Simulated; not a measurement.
The calculation used DFT PBE, scalar-relativistic, plane waves, PAW. All cells share a 420 eV cutoff and Γ-centred k meshes spaced at most about 0.3 Å⁻¹ (2π included). No spin polarisation.

Temperature and zero-point effects are left out.

Two relaxed structures of HfSiO₄:

A. Space group F-43m (No. 216), cubic, a = 8.256 Å. Around Hf lie 4 O at 1.94 Å; around Si lie 4 O at 1.63 Å; around O lie 1 Si at 1.63 Å and 1 Hf at 1.94 Å.

B. Space group Cmcm (No. 63), orthorhombic, a = 5.476 Å, b = 8.214 Å, c = 6.723 Å. Hf has 2 O at 2.01 Å and 4 O at 2.18 Å; Si is surrounded by 4 O at 1.61–1.68 Å; O on its first site has 1 Si at 1.68 Å and 2 Hf at 2.18 Å; O on its second site has 1 Si at 1.61 Å and 1 Hf at 2.01 Å.

Problem. Which would you expect to be lower, and how large is the difference?

Solution. A is lower, by 21 meV/atom. A has space group F-43m (No. 216), 23.4 Å³/atom and a gap of 4.76 eV on its mesh; B has space group Cmcm (No. 63), 12.6 Å³/atom and a gap of 3.19 eV. Counting O atoms around Hf and Si (those within 1.25 times the shortest such distance or 1.15 times the sum of covalent radii), A has Hf 4, Si 4 and B has Hf 6, Si 4. The lower one is the more open, so pressure narrows the difference. Both come from invented guesses. Shaken at random and relaxed again, A came back. The lowest form computed isn't among them: it has the zircon type, space group I4_1/amd (No. 141), 11.1 Å³/atom, is reached from a cell as deposited in COD and lies 111 meV/atom below the best shown. Checks on A: no imaginary mode on a 2×2×2 q mesh.

Spin–orbit coupling, which can matter for Hf, is left out. Kohn–Sham gaps at this level usually fall short of measured ones. Cells without such a test can be saddle points. Some types were kept out of the candidates beforehand, so the set may lack a known form.
